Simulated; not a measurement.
Below is a relaxed structure of CsAlZnC6N6. The cell was found from a structure generator's guess, not taken from experiment.

Theory: DFT PBE, scalar-relativistic, plane waves, PAW. Cutoff 420 eV, Γ-centred mesh, Gaussian smearing, no spin polarisation.

```xyz
15
Lattice="0.0000 5.4109 5.4109 5.4109 0.0000 5.4109 5.4109 5.4109 0.0000" Properties=species:S:1:pos:R:3 pbc="T T T"
Cs    8.1164    8.1164    8.1164
Al    0.0000    0.0000    0.0000
Zn    5.4109    5.4109    5.4109
C     2.0904    5.4109    5.4109
C     5.4109    5.4109    8.7315
C     5.4109    2.0904    5.4109
C     8.7315    5.4109    5.4109
C     5.4109    5.4109    2.0904
C     5.4109    8.7315    5.4109
N     3.2562    5.4109    5.4109
N     5.4109    5.4109    7.5657
N     5.4109    3.2562    5.4109
N     7.5657    5.4109    5.4109
N     5.4109    5.4109    3.2562
N     5.4109    7.5657    5.4109
```

The zero of energy is the elements' standard structures at the same level (N₂ as a molecule); no fitted shifts are applied.

(1) Find its symmetry and describe it.

(2) How far does it lie from the elements in energy?

(3) Is it a metal?

(4) From what recipe could a structure generator have reached it?

Results:

(1) F-43m (No. 216). Conventional cell: a = 10.822 Å. Around Cs lie 12 N at 3.87 Å and 12 C at 3.88 Å; Al has 6 C at 2.09 Å; around Zn lie 6 N at 2.15 Å; around C lie 1 N at 1.17 Å, 1 Al at 2.09 Å, 4 C at 2.96 Å, 1 Zn at 3.32 Å, 4 N at 3.87 Å, 2 Cs at 3.88 Å and 4 N at 3.96 Å; N has 1 C at 1.17 Å, 1 Zn at 2.15 Å, 4 N at 3.05 Å, 1 Al at 3.26 Å, 2 Cs at 3.87 Å, 4 C at 3.87 Å and 4 C at 3.96 Å.

(2) +0.066 eV/atom. The separate elements lie lower, so it is unstable against them.

(3) No, the gap on the 4×4×4 mesh is 4.69 eV.

(4) One such recipe: cyanide-bridged rock-salt net of two metals, 1 guest cations a cell (F-43m, No. 216). Other recipes can lead to the same cell.

The last run used a 4×4×4 mesh for its 15-atom cell and Gaussian smearing of 0.02 eV. Kohn–Sham gaps at this level usually fall short of measured ones. The reference form of C is held partly by dispersion forces, which this level lacks. A structure relaxed within its symmetry needn't be a true minimum.

Wall-clock times with 15 atoms in the input, where recorded: PBE single point, 3.1 s; PBE cell relaxation (2 runs), 17 to 31 s each. They ran on one thread of AMD EPYC 9R45 (Zen 5). Launch command: `dft run input.yaml --threads 1 --pin off --max-ram 2560MiB --backend cpu --events-out ev --progress --plain --runs-dir out`. Each time covers all that its run computed. The hosts were shared, and the program was a development build.
